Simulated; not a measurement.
The cell is Ga3BSb4, ordered on the zincblende lattice (P-43m) with 8 atoms a cell; cell and atoms were relaxed with r2SCAN. B is surrounded by 4 Sb at 2.37 Å; Sb is surrounded by 1 B at 2.37 Å and 3 Ga at 2.63 Å; Ga is surrounded by 4 Sb at 2.63 Å.

Space group P-43m (No. 215). a = 5.915 Å, b = 5.915 Å, c = 5.915 Å, α = 90.00°, β = 90.00°, γ = 90.00°
```tsv
atom	site	symmetry	x	y	z
B	1a	-43m	0.0000	0.0000	0.0000
Sb	4e	.3m	0.2311	0.2311	0.2311
Ga	3c	-42.m	0.5000	0.5000	0.0000
```

The questions ask for values computed with an electronic-structure code on this geometry. The calculation is non-magnetic, and the structure need not be a phase that has been made.

Question: What gap does PBE give, and where are the band edges?

Answer: The PBE gap is indirect, 0.06 eV (Γ to R), below the direct gap of 0.16 eV at Γ. (This is within a few times the smearing of 0.02 eV, so the filling near the edges can be smeared.)

Question: Estimate the gap with PBE+SOC on 4×4×4.

Answer: With PBE+SOC the bands overlap by 0.13 eV (counted from 1, band 102 peaks at Γ and band 103 bottoms out at R): no gap.

Question: How does the gap change from PBE to r2SCAN (4×4×4)?

Answer: The r2SCAN gap is indirect, 0.21 eV (Γ to R), below the direct gap of 0.44 eV at Γ. The gap differs by +0.15 eV from PBE's.

Question: How does the gap change from PBE to HSE06 (4×4×4)?

Answer: With HSE06 the valence top lies at Γ and the conduction bottom at R, 0.57 eV higher; the smallest vertical gap, at Γ, is 0.83 eV. The gap differs by +0.51 eV from PBE's.

Question: Roughly how does the cost of the HSE06 run (4×4×4) compare with r2SCAN's (4×4×4)?

Answer: About 21 times as much (11 core-minutes against 30 core-seconds, on 4 threads of Arm Neoverse V1 (shared host)).

Only the levels marked +SOC include spin-orbit coupling.

Overlapping bands make a metal at that level, for which these meshes are coarse; small forces, stresses and energy differences are uncertain. A small overlap in a semilocal functional can be an artefact that a hybrid or GW lifts.

The meshes of the hybrids are coarse, so their gaps aren't converged to the digits shown.

Gaps under 0.1 eV (PBE) can't be told from a closed one: the bands may be in normal order or already inverted, which a gap's size doesn't show.
